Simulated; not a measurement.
# ScAlCO: a short molecular-dynamics run

Aim: set ScAlCO (a slab, 16 atoms, not relaxed) in motion for 20 steps of 1 fs under a Nosé-Hoover thermostat at 600 K, and see how temperature, energy and positions respond.

Method: DFT PBEsol, plane waves, PAW, scalar-relativistic, no spin polarisation.

## Step 1: Starting point

The cell holds 16 atoms (C4Al4O4Sc4): a = 10.190 Å, b = 3.344 Å, c = 16.191 Å, α = 90.00°, β = 90.00°, γ = 96.69°.

As a file:

```
CELL_PARAMETERS angstrom
10.19032 0.00000 0.00000
-0.38931 3.32117 0.00000
0.00000 0.00000 16.19131
ATOMIC_POSITIONS crystal
Sc 0.97362 0.49576 0.15802
Sc 0.96059 0.06137 0.33597
Sc 0.49100 0.71902 0.07100
Sc 0.46808 0.25018 0.24658
Al 0.20383 0.09788 0.11052
Al 0.17961 0.64900 0.28629
Al 0.77878 0.33843 0.02854
Al 0.75270 0.90437 0.20281
O 0.59758 0.24647 0.01816
O 0.57627 0.80287 0.19051
O 0.39196 0.17178 0.12665
O 0.36661 0.74085 0.30337
C 0.84908 0.90640 0.09072
C 0.81767 0.45811 0.26303
C 0.13927 0.53899 0.04670
C 0.11061 0.07851 0.22886
```

## Step 2: Molecular dynamics

File input.yaml:

```yaml
crystal:
  lattice:
    - [10.190322, 0.0, 0.0]
    - [-0.389314, 3.321167, 0.0]
    - [0.0, 0.0, 16.191306]
  atoms:
    - { symbol: Sc, position: [0.973622, 0.495762, 0.158019] }
    - { symbol: Sc, position: [0.960588, 0.061372, 0.335968] }
    - { symbol: Sc, position: [0.491001, 0.719016, 0.070996] }
    - { symbol: Sc, position: [0.468084, 0.250181, 0.246585] }
    - { symbol: Al, position: [0.203827, 0.097885, 0.110518] }
    - { symbol: Al, position: [0.179612, 0.648999, 0.286289] }
    - { symbol: Al, position: [0.778779, 0.33843, 0.028539] }
    - { symbol: Al, position: [0.752704, 0.904366, 0.202812] }
    - { symbol: O, position: [0.597577, 0.246471, 0.018163] }
    - { symbol: O, position: [0.576269, 0.802867, 0.190505] }
    - { symbol: O, position: [0.391956, 0.171775, 0.126647] }
    - { symbol: O, position: [0.366607, 0.740849, 0.303367] }
    - { symbol: C, position: [0.849076, 0.906401, 0.090724] }
    - { symbol: C, position: [0.817672, 0.458109, 0.263027] }
    - { symbol: C, position: [0.139268, 0.538989, 0.046697] }
    - { symbol: C, position: [0.110608, 0.078513, 0.228856] }
kpoints:
  mp_grid: { grid: [2, 4, 1] }
magnetization:
  spin_polarized: false
scf:
  occupations: { method: fermi_dirac, width: 0.1 }
hamiltonian:
  pseudopotentials: { kind: paw }
  xc: pbesol
basis:
  ecutwfc: 420
md:
  timestep: 1.0
  n_steps: 20
  ensemble: nvt_nose_hoover
  temperature: 600.0
  initial_velocities: maxwell_boltzmann
  seed: 510536
```

Run with:

```sh
$ dft run input.yaml --threads 2 --pin off --max-ram 2560MiB --backend cpu --events-out ev --progress --plain --runs-dir out
```

Output:

```text
Warning: md: disabling space-group detection — thermal motion breaks the input geometry's symmetry, so no spatial operation reduces the k-mesh or symmetrises the density; time reversal is kept, so that k and −k are solved as one point where they differ and the mesh holds both, and exact exchange and, on two spinor components, a DFT+U term hold to it where the run has them: on two components no moment then forms, and a state that bears one, which a typed moment (crystal.atoms[].spin; refused beside efield: under a hybrid functional) reaches, can lie lower, under hf by electronvolts; crystal.symmetry.detect: false (a key that needs symmetry detection or time reversal refuses this as the deck is read) with time_reversal: false beside it drops time reversal too
Warning: RAYON_NUM_THREADS=2 ignored (pool sized by the plan → 2); use --threads N
Engine: dft, aarch64-unknown-linux-gnu
Pseudopotentials: kind: paw
Pseudopotential: Sc, paw, valence charge 11, recommended cutoff 420 eV (normal), Sc.paw
Pseudopotential: Al, paw, valence charge 3, recommended cutoff 420 eV (normal), Al.paw
Pseudopotential: O, paw, valence charge 6, recommended cutoff 420 eV (normal), O.paw
Pseudopotential: C, paw, valence charge 4, recommended cutoff 420 eV (normal), C.paw
Functional definition: PBEsol
  exchange = pbesol_x
  correlation = pbesol_c
Crystal: 16 atoms, lattice volume = 547.975 Å³
Basis set: ecut = 420 eV, 10733 PW (Γ), exchange–correlation on 144×48×240 points (8 copies of the dense FFT grid, shifted against one another)
Bands: 64, of which v1, the nominal top of the filled ones, is band 48 counted from 1 (47 counted from 0)
Symmetry: 1 space group operations
k-points: 6 of 8 (time reversal used)
Non-local potential: Sc, projectors of the file, l = 0: 3, l = 1: 2, l = 2: 3, l = 3: 1
Non-local potential: Al, projectors of the file, l = 0: 2, l = 1: 2, l = 2: 1
Non-local potential: O, projectors of the file, l = 0: 2, l = 1: 2, l = 2: 1
Non-local potential: C, projectors of the file, l = 0: 2, l = 1: 2, l = 2: 1
PAW form: soft (Blöchl's): semilocal exchange-correlation on the pseudo side does not see the compensation charge
PAW frozen core: Sc, regenerated for the run's functional, and the local potential with it (the file was generated under x = pbe(κ = 0.804, μ = 0.2195149727645171), c = pbe(β = 0.06672455060314922))
PAW frozen core: Al, regenerated for the run's functional, and the local potential with it (the file was generated under x = pbe(κ = 0.804, μ = 0.2195149727645171), c = pbe(β = 0.06672455060314922))
PAW frozen core: O, regenerated for the run's functional, and the local potential with it (the file was generated under x = pbe(κ = 0.804, μ = 0.2195149727645171), c = pbe(β = 0.06672455060314922))
PAW frozen core: C, regenerated for the run's functional, and the local potential with it (the file was generated under x = pbe(κ = 0.804, μ = 0.2195149727645171), c = pbe(β = 0.06672455060314922))
PAW one-centre angular grid: Sc, 590 points (default); XC on 64 Gauss nodes
PAW one-centre angular grid: Al, 110 points (default); XC on 64 Gauss nodes
PAW one-centre angular grid: O, 110 points (default); XC on 64 Gauss nodes
PAW one-centre angular grid: C, 110 points (default); XC on 64 Gauss nodes
Initial density: superposition of atomic densities (neutral atoms: chi_scale 0, normalization atom), corrected by the library's trained network
Initial wavefunctions: pseudopotential atomic-orbital guess
Functional: x = pbesol(κ = 0.804, μ = 0.12345679012345678), c = pbesol(β = 0.046)
SCF iter   1: F=—  HF=-13779.442253 eV  |F-HF|=—  |Δ(HF+E_count)|=         —  Δρ=7.77e-3  dr2=9.09e-1  ethr=1.77e-3  ⟨swp⟩=8.7  Hψ=1836  notcnv=0
preconditioner: auto → LDOS  [metal: Δε(μ)=0.206 eV  Ē_g=6.351 eV  σ=0.100 eV  W_gap=0.41  n_scr=72 (ndim 8)  ℏωp=11.9 eV  f_vac=0.531  D(μ)=5.65/eV (n_scr^D=26)  β→1.0]
SCF iter   2: F=—  HF=-13779.461258 eV  |F-HF|=—  |Δ(HF+E_count)|=   1.90e-2  Δρ=9.89e-3  dr2=4.66e-1  ethr=9.47e-4  ⟨swp⟩=2.5  Hψ=736  notcnv=0
SCF iter   3: F=—  HF=-13779.360441 eV  |F-HF|=—  |Δ(HF+E_count)|=   1.01e-1  Δρ=1.56e-3  dr2=2.59e-2  ethr=4.85e-4  ⟨swp⟩=2.2  Hψ=673  notcnv=0
SCF iter   4: F=—  HF=-13779.358737 eV  |F-HF|=—  |Δ(HF+E_count)|=   1.70e-3  Δρ=5.85e-4  dr2=4.95e-3  ethr=2.70e-5  ⟨swp⟩=2.0  Hψ=582  notcnv=0
SCF iter   5: F=—  HF=-13779.358491 eV  |F-HF|=—  |Δ(HF+E_count)|=   2.47e-4  Δρ=2.40e-4  dr2=6.67e-4  ethr=5.15e-6  ⟨swp⟩=2.0  Hψ=535  notcnv=0
SCF iter   6: F=—  HF=-13779.358490 eV  |F-HF|=—  |Δ(HF+E_count)|=   1.15e-7  Δρ=1.14e-4  dr2=9.82e-5  ethr=6.95e-7  ⟨swp⟩=2.0  Hψ=560  notcnv=0
SCF iter   7: F=—  HF=-13779.358312 eV  |F-HF|=—  |Δ(HF+E_count)|=   1.78e-4  Δρ=4.22e-5  dr2=1.81e-5  ethr=1.02e-7  ⟨swp⟩=2.0  Hψ=548  notcnv=0
SCF iter   8: F=—  HF=-13779.358318 eV  |F-HF|=—  |Δ(HF+E_count)|=   5.80e-6  Δρ=2.24e-5  dr2=4.01e-6  ethr=1.88e-8  ⟨swp⟩=2.0  Hψ=572  notcnv=0
SCF iter   9: F=—  HF=-13779.358419 eV  |F-HF|=—  |Δ(HF+E_count)|=   1.01e-4  Δρ=1.00e-5  dr2=8.37e-7  ethr=4.18e-9  ⟨swp⟩=2.0  Hψ=566  notcnv=0
SCF iter  10: F=—  HF=-13779.358419 eV  |F-HF|=—  |Δ(HF+E_count)|=   1.23e-7  Δρ=5.58e-6  dr2=2.36e-7  ethr=8.72e-10  ⟨swp⟩=2.0  Hψ=569  notcnv=0
SCF iter  11: F=—  HF=-13779.358419 eV  |F-HF|=—  |Δ(HF+E_count)|=   3.47e-8  Δρ=2.84e-6  dr2=6.26e-8  ethr=2.46e-10  ⟨swp⟩=2.0  Hψ=536  notcnv=0
SCF iter  12: F=—  HF=-13779.358419 eV  |F-HF|=—  |Δ(HF+E_count)|=   9.64e-9  Δρ=1.58e-6  dr2=1.97e-8  ethr=6.52e-11  ⟨swp⟩=2.0  Hψ=533  notcnv=0
SCF iter  13: F=-13779.358419 eV  HF=-13779.358419 eV  |F-HF|=2.54e-9  |Δ(HF+E_count)|=   9.87e-9  Δρ=1.11e-6  dr2=8.38e-9  ethr=1.67e-11  ⟨swp⟩=4.2  Hψ=1154  notcnv=0
SCF 1 converged in 13 iterations: F = -13779.358419 eV  dr2 = 8.38e-9
md step     0: t =     0.00 fs  T =   600.0 K  F+E_penalty+E_count = -13779.35841914 eV  E_kin = 1.163340 eV  conserved = -13778.19507915 eV  (13 SCF iters)
Initial density: handed on by an earlier stage of this run
Initial wavefunctions: those handed on with the density
iter 1 solved again at ethr=1.43e-5 eV; its pass at ethr=3.10e-3 eV (dr2=1.37e-2 eV) is discarded
SCF iter   1: F=—  HF=-13779.347343 eV  |F-HF|=—  |Δ(HF+E_count)|=         —  Δρ=1.12e-3  dr2=1.43e-2  ethr=1.43e-5  ⟨swp⟩=2.0  Hψ=1849  notcnv=0
preconditioner: auto → LDOS  [metal: Δε(μ)=0.123 eV  Ē_g=6.366 eV  σ=0.100 eV  W_gap=0.28  n_scr=72 (ndim 8)  ℏωp=11.9 eV  f_vac=0.530  D(μ)=7.10/eV (n_scr^D=30)  β→1.0]
SCF iter   2: F=—  HF=-13779.345287 eV  |F-HF|=—  |Δ(HF+E_count)|=   2.06e-3  Δρ=8.86e-4  dr2=7.24e-3  ethr=1.43e-5  ⟨swp⟩=2.0  Hψ=562  notcnv=0
SCF iter   3: F=—  HF=-13779.343754 eV  |F-HF|=—  |Δ(HF+E_count)|=   1.53e-3  Δρ=2.97e-4  dr2=6.14e-4  ethr=7.55e-6  ⟨swp⟩=2.0  Hψ=566  notcnv=0
```

## Step 3: The output, continued

Output, continued:

```text
SCF iter   4: F=—  HF=-13779.343668 eV  |F-HF|=—  |Δ(HF+E_count)|=   8.61e-5  Δρ=1.11e-4  dr2=1.15e-4  ethr=6.40e-7  ⟨swp⟩=2.0  Hψ=542  notcnv=0
SCF iter   5: F=—  HF=-13779.343654 eV  |F-HF|=—  |Δ(HF+E_count)|=   1.45e-5  Δρ=3.38e-5  dr2=1.88e-5  ethr=1.20e-7  ⟨swp⟩=2.0  Hψ=533  notcnv=0
SCF iter   6: F=—  HF=-13779.343494 eV  |F-HF|=—  |Δ(HF+E_count)|=   1.60e-4  Δρ=1.77e-5  dr2=3.29e-6  ethr=1.96e-8  ⟨swp⟩=2.0  Hψ=536  notcnv=0
SCF iter   7: F=—  HF=-13779.343593 eV  |F-HF|=—  |Δ(HF+E_count)|=   9.90e-5  Δρ=1.08e-5  dr2=7.61e-7  ethr=3.42e-9  ⟨swp⟩=2.0  Hψ=563  notcnv=0
SCF iter   8: F=—  HF=-13779.343593 eV  |F-HF|=—  |Δ(HF+E_count)|=   7.52e-8  Δρ=3.65e-6  dr2=9.73e-8  ethr=7.92e-10  ⟨swp⟩=2.0  Hψ=559  notcnv=0
SCF iter   9: F=—  HF=-13779.343593 eV  |F-HF|=—  |Δ(HF+E_count)|=   3.17e-8  Δρ=1.91e-6  dr2=2.59e-8  ethr=1.01e-10  ⟨swp⟩=2.0  Hψ=563  notcnv=0
SCF iter  10: F=-13779.343593 eV  HF=-13779.343593 eV  |F-HF|=3.66e-9  |Δ(HF+E_count)|=   9.56e-9  Δρ=1.20e-6  dr2=9.31e-9  ethr=1.67e-11  ⟨swp⟩=4.2  Hψ=1160  notcnv=0
SCF 2 converged in 10 iterations: F = -13779.343593 eV  dr2 = 9.31e-9
md step     1: t =     1.00 fs  T =   592.4 K  F+E_penalty+E_count = -13779.34359256 eV  E_kin = 1.148509 eV  conserved = -13778.19508350 eV  (10 SCF iters)
iter 1 solved again at ethr=1.35e-5 eV; its pass at ethr=3.10e-3 eV (dr2=1.30e-2 eV) is discarded
SCF iter   1: F=—  HF=-13779.337005 eV  |F-HF|=—  |Δ(HF+E_count)|=         —  Δρ=1.15e-3  dr2=1.39e-2  ethr=1.35e-5  ⟨swp⟩=2.2  Hψ=1884  notcnv=0
preconditioner: auto → LDOS  [metal: Δε(μ)=0.134 eV  Ē_g=6.356 eV  σ=0.100 eV  W_gap=0.30  n_scr=72 (ndim 8)  ℏωp=11.9 eV  f_vac=0.530  D(μ)=7.14/eV (n_scr^D=30)  β→1.0]
SCF iter   2: F=—  HF=-13779.334940 eV  |F-HF|=—  |Δ(HF+E_count)|=   2.07e-3  Δρ=9.27e-4  dr2=7.20e-3  ethr=1.35e-5  ⟨swp⟩=2.2  Hψ=565  notcnv=0
SCF iter   3: F=—  HF=-13779.333397 eV  |F-HF|=—  |Δ(HF+E_count)|=   1.54e-3  Δρ=2.97e-4  dr2=5.59e-4  ethr=7.50e-6  ⟨swp⟩=2.0  Hψ=566  notcnv=0
SCF iter   4: F=—  HF=-13779.333306 eV  |F-HF|=—  |Δ(HF+E_count)|=   9.08e-5  Δρ=9.18e-5  dr2=7.43e-5  ethr=5.82e-7  ⟨swp⟩=2.0  Hψ=537  notcnv=0
SCF iter   5: F=—  HF=-13779.333165 eV  |F-HF|=—  |Δ(HF+E_count)|=   1.41e-4  Δρ=2.89e-5  dr2=1.10e-5  ethr=7.74e-8  ⟨swp⟩=2.0  Hψ=556  notcnv=0
SCF iter   6: F=—  HF=-13779.333268 eV  |F-HF|=—  |Δ(HF+E_count)|=   1.04e-4  Δρ=1.54e-5  dr2=2.50e-6  ethr=1.15e-8  ⟨swp⟩=2.0  Hψ=529  notcnv=0
SCF iter   7: F=—  HF=-13779.333268 eV  |F-HF|=—  |Δ(HF+E_count)|=   4.52e-8  Δρ=9.58e-6  dr2=6.13e-7  ethr=2.60e-9  ⟨swp⟩=2.0  Hψ=565  notcnv=0
SCF iter   8: F=—  HF=-13779.333268 eV  |F-HF|=—  |Δ(HF+E_count)|=   4.14e-8  Δρ=3.08e-6  dr2=6.28e-8  ethr=6.39e-10  ⟨swp⟩=2.0  Hψ=553  notcnv=0
SCF iter   9: F=—  HF=-13779.333268 eV  |F-HF|=—  |Δ(HF+E_count)|=   3.21e-8  Δρ=1.61e-6  dr2=1.67e-8  ethr=1.67e-11  ⟨swp⟩=5.0  Hψ=1298  notcnv=0
SCF iter  10: F=-13779.333268 eV  HF=-13779.333268 eV  |F-HF|=1.01e-9  |Δ(HF+E_count)|=   9.59e-9  Δρ=9.66e-7  dr2=5.61e-9  ethr=1.67e-11  ⟨swp⟩=4.0  Hψ=1150  notcnv=0
SCF 3 converged in 10 iterations: F = -13779.333268 eV  dr2 = 5.61e-9
md step     2: t =     2.00 fs  T =   587.0 K  F+E_penalty+E_count = -13779.33326822 eV  E_kin = 1.138192 eV  conserved = -13778.19507955 eV  (10 SCF iters)
[... from here on, the SCF cycles and remarks between the steps are left out ...]
md step     3: t =     3.00 fs  T =   584.0 K  F+E_penalty+E_count = -13779.32739606 eV  E_kin = 1.132339 eV  conserved = -13778.19506841 eV  (9 SCF iters)
md step     4: t =     4.00 fs  T =   583.3 K  F+E_penalty+E_count = -13779.32605982 eV  E_kin = 1.131032 eV  conserved = -13778.19505294 eV  (9 SCF iters)
md step     5: t =     5.00 fs  T =   585.1 K  F+E_penalty+E_count = -13779.32943971 eV  E_kin = 1.134448 eV  conserved = -13778.19503747 eV  (5 SCF iters)
md step     6: t =     6.00 fs  T =   589.4 K  F+E_penalty+E_count = -13779.33775595 eV  E_kin = 1.142800 eV  conserved = -13778.19502677 eV  (5 SCF iters)
md step     7: t =     7.00 fs  T =   596.4 K  F+E_penalty+E_count = -13779.35120299 eV  E_kin = 1.156278 eV  conserved = -13778.19502598 eV  (4 SCF iters)
md step     8: t =     8.00 fs  T =   606.0 K  F+E_penalty+E_count = -13779.36988140 eV  E_kin = 1.174975 eV  conserved = -13778.19503915 eV  (3 SCF iters)
md step     9: t =     9.00 fs  T =   618.3 K  F+E_penalty+E_count = -13779.39373447 eV  E_kin = 1.198827 eV  conserved = -13778.19506947 eV  (4 SCF iters)
md step    10: t =    10.00 fs  T =   633.1 K  F+E_penalty+E_count = -13779.42250007 eV  E_kin = 1.227566 eV  conserved = -13778.19511943 eV  (11 SCF iters)
md step    11: t =    11.00 fs  T =   650.2 K  F+E_penalty+E_count = -13779.45568981 eV  E_kin = 1.260696 eV  conserved = -13778.19518833 eV  (5 SCF iters)
md step    12: t =    12.00 fs  T =   669.2 K  F+E_penalty+E_count = -13779.49261103 eV  E_kin = 1.297524 eV  conserved = -13778.19526995 eV  (5 SCF iters)
md step    13: t =    13.00 fs  T =   689.7 K  F+E_penalty+E_count = -13779.53244583 eV  E_kin = 1.337232 eV  conserved = -13778.19535443 eV  (4 SCF iters)
md step    14: t =    14.00 fs  T =   711.2 K  F+E_penalty+E_count = -13779.57439557 eV  E_kin = 1.379022 eV  conserved = -13778.19542868 eV  (5 SCF iters)
md step    15: t =    15.00 fs  T =   733.6 K  F+E_penalty+E_count = -13779.61788221 eV  E_kin = 1.422323 eV  conserved = -13778.19547483 eV  (4 SCF iters)
md step    16: t =    16.00 fs  T =   756.6 K  F+E_penalty+E_count = -13779.66276858 eV  E_kin = 1.466997 eV  conserved = -13778.19547938 eV  (4 SCF iters)
md step    17: t =    17.00 fs  T =   780.6 K  F+E_penalty+E_count = -13779.70952234 eV  E_kin = 1.513496 eV  conserved = -13778.19544007 eV  (4 SCF iters)
md step    18: t =    18.00 fs  T =   806.1 K  F+E_penalty+E_count = -13779.75922984 eV  E_kin = 1.562879 eV  conserved = -13778.19536839 eV  (4 SCF iters)
md step    19: t =    19.00 fs  T =   833.8 K  F+E_penalty+E_count = -13779.81338959 eV  E_kin = 1.616595 eV  conserved = -13778.19529246 eV  (5 SCF iters)
iter 1 solved again at ethr=2.17e-5 eV; its pass at ethr=3.10e-3 eV (dr2=2.08e-2 eV) is discarded
SCF iter   1: F=—  HF=-13779.879729 eV  |F-HF|=—  |Δ(HF+E_count)|=         —  Δρ=1.71e-3  dr2=3.18e-2  ethr=2.17e-5  ⟨swp⟩=2.2  Hψ=1813  notcnv=0
eigensolver tolerance schedule calibrated: the retry pair's looser diagonalisation under-reported the residual by θ = 0.35 (0.16/decade); ethr = c·dr2/N_el runs at the constant in force after the calibration composes with the one it found (an armed cap, an earlier calibration), c = 3.9e-2
preconditioner: auto → LDOS  [insulator: Δε(μ)=0.285 eV  Ē_g=6.446 eV  σ=0.100 eV  W_gap=0.61  n_scr=72 (ndim 8)  ℏωp=11.9 eV  f_vac=0.539  D(μ)=3.28/eV (n_scr^D=14)  ε∞_Penn≈4.4  β→1.0]
SCF iter   2: F=—  HF=-13779.878486 eV  |F-HF|=—  |Δ(HF+E_count)|=   1.24e-3  Δρ=1.52e-3  dr2=2.96e-2  ethr=1.29e-5  ⟨swp⟩=2.0  Hψ=752  notcnv=0
SCF iter   3: F=—  HF=-13779.873633 eV  |F-HF|=—  |Δ(HF+E_count)|=   4.85e-3  Δρ=4.19e-4  dr2=1.93e-3  ethr=1.20e-5  ⟨swp⟩=2.0  Hψ=645  notcnv=0
SCF iter   4: F=—  HF=-13779.873390 eV  |F-HF|=—  |Δ(HF+E_count)|=   2.43e-4  Δρ=1.77e-4  dr2=2.12e-4  ethr=7.83e-7  ⟨swp⟩=2.0  Hψ=577  notcnv=0
SCF iter   5: F=—  HF=-13779.873360 eV  |F-HF|=—  |Δ(HF+E_count)|=   3.00e-5  Δρ=6.99e-5  dr2=3.68e-5  ethr=8.60e-8  ⟨swp⟩=2.5  Hψ=660  notcnv=0
SCF iter   6: F=—  HF=-13779.873482 eV  |F-HF|=—  |Δ(HF+E_count)|=   1.21e-4  Δρ=2.68e-5  dr2=5.93e-6  ethr=1.49e-8  ⟨swp⟩=2.0  Hψ=574  notcnv=0
SCF iter   7: F=—  HF=-13779.873483 eV  |F-HF|=—  |Δ(HF+E_count)|=   1.91e-6  Δρ=1.65e-5  dr2=2.14e-6  ethr=2.41e-9  ⟨swp⟩=2.0  Hψ=583  notcnv=0
SCF iter   8: F=—  HF=-13779.873484 eV  |F-HF|=—  |Δ(HF+E_count)|=   1.06e-7  Δρ=6.31e-6  dr2=3.17e-7  ethr=8.71e-10  ⟨swp⟩=2.0  Hψ=570  notcnv=0
SCF iter   9: F=—  HF=-13779.873484 eV  |F-HF|=—  |Δ(HF+E_count)|=   2.68e-8  Δρ=2.71e-6  dr2=5.60e-8  ethr=1.29e-10  ⟨swp⟩=2.2  Hψ=578  notcnv=0
SCF iter  10: F=-13779.873484 eV  HF=-13779.873484 eV  |F-HF|=2.32e-8  |Δ(HF+E_count)|=   1.64e-8  Δρ=1.51e-6  dr2=1.42e-8  ethr=6.50e-12  ⟨swp⟩=5.0  Hψ=1302  notcnv=0
SCF 21 converged in 10 iterations: F = -13779.873484 eV  dr2 = 1.42e-8
md step    20: t =    20.00 fs  T =   864.4 K  F+E_penalty+E_count = -13779.87348363 eV  E_kin = 1.676062 eV  conserved = -13778.19525131 eV  (10 SCF iters)
SCF converged after 10 iterations
Free energy (F): -13779.873484 eV
Harris-Foulkes:  -13779.873484 eV  (|F-HF|=2.32e-8)
Internal energy: -13779.758702 eV  (E = F + TS)
E sigma→0 (E₀):  -13779.816093 eV
Entropy (-TS):   -0.114781 eV (-7.174 meV/atom)
Fermi energy:    1.209375 eV
--- Per-component energies (eV) ---
  E_band       = -1375.098882
  E_kinetic    = 2181.120784
  E_local      = -34379.020716  (includes V_loc(G=0)·N_el)
  E_nonlocal   = 666.142360
  E_hartree    = 16018.155679
  E_xc         = -1051.925390
  E_vxc        = -1240.299212  (∫ρ·V_xc dr)
  E_paw        = -6531.927044  (= ΣΔE_a)
  E_vpaw       = -639.365834  (= ΣTr[D̂ρ^β])
  E_aug_tail   = 0.009838  (compensation charges beyond the density's cutoff)
  E_ewald      = 9316.867577
  E_core_change = 0.818210  (= ΣΔE_core)
  E_smearing   = -0.114781  (= −TS)
  E_closure    = 0.000000  (closes the sum)
  Σ components = -13779.873484   (vs F -13779.873484, Δ=0.00e0)
--- Forces (eV/Å), atoms counted from 1 ---
  atom   1  Sc    -0.03776817    -0.03656823    -1.44649723
  atom   2  Sc    -0.78694614    -0.67519226    -0.38594280
  atom   3  Sc     0.71513055     0.28574568     0.86580638
  atom   4  Sc    -1.45429249    -0.21432051    -0.53014655
  atom   5  Al     0.77410960     3.40816836     0.87955105
  atom   6  Al    -0.23982246    -0.12836991    -1.25723244
  atom   7  Al    -0.68129887     1.96315833     1.37643713
  atom   8  Al     0.30001154    -0.29087732     0.75622491
  atom   9  O     -1.52371526     0.22813023     0.42113795
  atom  10  O      0.33314950    -0.24115482    -0.35135653
  atom  11  O      0.37118317    -0.17684870    -0.38799290
  atom  12  O      0.76055914     0.23457270    -0.50326068
  atom  13  C      0.24515529    -1.76633327    -0.55619598
  atom  14  C     -0.40731648     1.32258650    -0.26889364
  atom  15  C      0.47842812    -2.77476525    -0.10984128
  atom  16  C      1.15340547    -1.13794887     1.49818798
  max |Σ_I F_I| component: 2.75e-5 eV/Å
--- MD trajectory: 20 steps, t = 0.0 → 20.0 fs ---
  final state: T = 864.4 K   F+E_penalty+E_count = -13779.87348363 eV   E_kin = 1.676062 eV
  conserved energy: peak-to-peak 4.534e-4 eV (2.834e-5 eV/atom) over 20.0 fs
```

It took 4.5 min on 2 threads of an Arm CPU, shared host; peak memory 0.91 GiB.

## Step 4: What the atoms did

The trajectory, every 2 steps (energies from step 0); msd is the mean square displacement from the start, the centre of mass held:

```
time (fs)  T (K)  potential energy change (meV/atom)  conserved energy change (meV/atom)  msd C (Å²)  msd O (Å²)  msd Al (Å²)  msd Sc (Å²)
      0.0    600                                 0.0                                0.00       0.000       0.000        0.000        0.000
      2.0    587                                 1.6                                0.00       0.001       0.000        0.000        0.000
      4.0    583                                 2.0                                0.00       0.003       0.001        0.001        0.000
      6.0    589                                 1.3                                0.00       0.007       0.002        0.002        0.001
      8.0    606                                -0.7                                0.00       0.012       0.003        0.003        0.001
     10.0    633                                -4.0                                0.00       0.019       0.005        0.004        0.002
     12.0    669                                -8.4                               -0.01       0.028       0.007        0.006        0.003
     14.0    711                               -13.5                               -0.02       0.037       0.009        0.008        0.004
     16.0    757                               -19.0                               -0.03       0.047       0.011        0.010        0.006
     18.0    806                               -25.1                               -0.02       0.058       0.013        0.013        0.008
     20.0    864                               -32.2                               -0.01       0.069       0.016        0.015        0.010
```

time (fs), T (K) and a bar:
```
      0.0        600 ##
      1.0        592 #
      2.0        587 
      3.0        584 
      4.0        583 
      5.0        585 
      6.0        589 #
      7.0        596 #
      8.0        606 ##
      9.0        618 ####
     10.0        633 #####
     11.0        650 #######
     12.0        669 #########
     13.0        690 ###########
     14.0        711 ##############
     15.0        734 ################
     16.0        757 ##################
     17.0        781 #####################
     18.0        806 ########################
     19.0        834 ###########################
     20.0        864 ##############################
```

(Continued in part 2 of 2.)
